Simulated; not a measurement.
An input (plane waves, PAW) for LaPt2Si2 in the ThCr2Si2-type structure that has something wrong with it:

```yaml
crystal:
  lattice:
    - [-2.1470129683, 2.1470129683, 4.981493059]
    - [2.1470129683, -2.1470129683, 4.981493059]
    - [2.1470129683, 2.1470129683, -4.981493059]
  atoms:
    - { symbol: La, position: [0.0, 0.0, 0.0] }
    - { symbol: Pt, position: [0.75, 0.25, 0.5] }
    - { symbol: Pt, position: [0.25, 0.75, 0.5] }
    - { symbol: Si, position: [0.3756338266, 0.3756338266, 0.0] }
    - { symbol: Si, position: [0.6243661734, 0.6243661734, 0.0] }
basis:
  ecutwfc: 500
  ecutrho_ratio: 4
kpoints:
  mp_grid: { grid: [10, 10, 10] }
hamiltonian:
  xc: r2scan
scf:
  occupations: { method: fixed }
  max_iter: 100
output:
  forces: true
  stress: true
```

Launched as:
```sh
dft run input.yaml --threads 4 --pin off --max-ram 8192MiB --backend cpu --events-out ev --progress --plain --runs-dir out
```

What is wrong with it?

Fixed occupations whatever the gap. Against the sound input: scf.occupations: {"method": "gaussian", "width": 0.05} → {"method": "fixed"} (the cap on iterations is only a precaution).

What the program printed:

```
Error: inconsistent input (scf.occupations.method, magnetization): a σ = 0 step fill (method: fixed, or a smearing width below the step floor) cannot realise an odd electron count (55) without a locked total moment — the per-k integer fill puts the same N_el/2 bands in each spin channel; set magnetization.spin_polarized: true with magnetization.spin_locking.lock_magnetization: hard and an odd magnetization.initial_magnetization (the unpaired electron then fills one channel), or use a smearing method with a finite width, such as fermi_dirac
```

The input was refused before any iteration. Run time: 0.14 s on 4 threads of Intel(R) Xeon(R) Platinum 8488C (Sapphire Rapids), with other jobs on the host, peak memory 0.12 GiB. The run before the change (r²SCAN, 500 eV, 10×10×10 mesh) gave:

| run | P (GPa) | gap on the mesh (eV) | cell moment (μB) | largest force component (eV/Å) |
| --- | --- | --- | --- | --- |
| sound | -0.1 | metal | – | 0.000 |

The start was a prototype's sites filled with these elements; the Crystallography Open Database holds the compound in this structure.

Of that run: The cell is a metal with an odd number of electrons, and spin polarisation wasn't tried.
